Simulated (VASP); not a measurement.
The system is RuSe2.

```
Ru Se
1.0
     1.91005    1.10277    5.77481
    -1.91005    1.10277    5.77481
     0.00000   -2.20554    5.77481
Ru Se
1 2
Direct
  0.00000 0.00000 0.00000
  0.25200 0.25200 0.25200
  0.74800 0.74800 0.74800
```

The cell was built by a generator and needn't be a form met in nature.

Base run:

| Property | Result |
| --- | --- |
| Program | VASP 6.6.1 |
| Functional | LDA |
| Potentials or basis | VASP PAW LDA potentials, release 64 (Ru_pv, Se) |
| Cutoff | 520 eV |
| k mesh | 6 × 6 × 6 |
| Occupations | gaussian, width 0.05 eV |
| Spin | collinear spin, random start |
| Starting moments | [-0.72, 0.0, 0.0] μB |
| Hubbard terms | Ru d U = 4 eV |

Its results: band gap on the k mesh none (metal or under the smearing width); pressure -11.2 GPa; net moment -1.93 μB per cell; site moments Ru -1.76; Se -0.03 μB; largest force 0.898 eV/Å.

Task: The run is repeated on the same cell with these changes: hubbard terms from Ru d U = 4 eV to Ru d U = 3 eV; moments at the start from [-0.72, 0.0, 0.0] to [0.15, 0.0, 0.0]. What comes out?

Result: Band gap on the k mesh none (metal or under the smearing width); pressure -12.4 GPa; net moment 1.90 μB per cell; site moments Ru +1.61; Se +0.07 μB; largest force 0.985 eV/Å.

Time and hardware: of two timed runs behind this (LDA+U single point; inputs of 3 atoms), the shorter took 5.5 min of wall time and the longer 6.4 min, on one MPI rank of Intel Xeon Platinum 8259CL (Skylake/Cascade Lake). Launch command: `mpirun -np 1 vasp_std > vasp.out`. The hosts were shared with other jobs.
